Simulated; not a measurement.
TePd, 2 atoms in the cell. Symmetry: Pm-3m, No. 221, cubic system. Conventional cell: a = 3.631 Å, b = 3.631 Å, c = 3.631 Å, α = 90.00°, β = 90.00°, γ = 90.00°. Around Pd (site symmetry m-3m) lie 8 Te at 3.14 Å. Around Te (site symmetry m-3m) lie 8 Pd at 3.14 Å. Measurements of this composition are mostly on another form, of space group No. 194.

* Program: an electronic-structure code
* Task: projected density of states
* Functional: LDA
* Potentials or basis: built-in PAW
* Cutoff: 420 eV (not typed: the program's choice for these potentials)
* k mesh: 7 × 7 × 7
* Occupations: fermi-dirac, width 0.05 eV
* Spin: no spin polarisation
* Hubbard terms: Pd d U = 5 eV
* Hubbard projectors: ortho-atomic (the default)
* Double counting: fll (the default)

Potentials or basis: built-in PAW.

Launch:

```bash
$ dft run input.yaml --threads 2 --pin off --max-ram 5632MiB --backend cpu --events-out ev --progress --plain --runs-dir out
```

Hardware: 2 threads of Intel(R) Xeon(R) Platinum 8259CL CPU @ 2.50GHz (Skylake/Cascade Lake), on a shared host.

Q: How long does it take, and how much memory?

A: Wall time 3.4 s on 2 threads of Intel(R) Xeon(R) Platinum 8259CL CPU @ 2.50GHz (Skylake/Cascade Lake), with other jobs on the host, peak memory 0.35 GiB. Counts: scf iterations 7, plane waves 925, k points 20, bands 23.
